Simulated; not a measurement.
Computed with an electronic-structure code, DFT PBE, scalar-relativistic, plane waves, PAW. Each cell gets a short relaxation within its symmetry: 420 eV, a coarse mesh through Γ, smearing of 0.2 eV, at most 16 steps to 0.08 eV/Å and 0.8 GPa. No spin polarisation. Energies are free energies per atom, good to about 0.1 eV/atom between metallic cells, end volumes are rough, and groups of ends are read at 0.1 Å.

Two unrelaxed guesses for Pt2Cl:

A.

```
Pt Cl
1.0
     3.38715    0.00000    0.00000
     0.00000    3.38715    0.00000
     0.00000    0.00000   11.05344
Pt Cl
4 2
Direct
  0.00000 0.50000 0.87654
  0.00000 0.50000 0.37654
  0.50000 0.00000 0.62346
  0.50000 0.00000 0.12346
  0.00000 0.00000 0.50000
  0.50000 0.50000 0.00000
```

B.

```
Pt Cl
1.0
     4.33012    0.00000    0.00000
    -2.16506    3.74999    0.00000
     0.00000    0.00000    8.79706
Pt Cl
4 2
Direct
  0.33333 0.66667 0.20294
  0.33333 0.66667 0.79706
  0.66667 0.33333 0.79706
  0.66667 0.33333 0.20294
  0.33333 0.66667 0.50000
  0.66667 0.33333 0.50000
```

Task: Which is lower as given, and which after relaxing?

Result: As given, B is lower by 0.27 eV/atom. Relaxed, A is lower by 0.20 eV/atom, so the order turns round. A goes from P4_2/nmc at 21.1 Å³/atom to P4_2/nmc at 18.5 Å³/atom and gains 0.96 eV/atom. B goes from P6/mmm at 23.8 Å³/atom to P6/mmm at 22.4 Å³/atom and gains 0.49 eV/atom. The closest pair in A goes from Pt–Cl at 2.17 Å to Pt–Cl at 2.54 Å. The closest pair in B goes from Cl–Cl and Pt–Pt at 2.50 Å to Pt–Pt at 2.48 Å. At the end: counting Cl atoms around Pt (those within 1.25 times the shortest such distance or 1.15 times the sum of covalent radii), A has Pt 2 and B has Pt 1. The lowest end among all the guesses of this search lies 0.21 eV/atom under the better of the two.

Spin–orbit coupling, which can matter for Pt, is left out.

Cost: of two of the runs behind this (PBE cell relaxation; inputs of 6 atoms), the shorter needed 31 s of wall time and the longer 39 s, on one thread of Intel Xeon at 2.7 GHz. Launch command: `dft run input.yaml --threads 1 --pin off --max-ram 2560MiB --backend cpu --events-out ev --progress --plain --runs-dir out`. The hosts were shared, so the times are rough. The program was a development build.
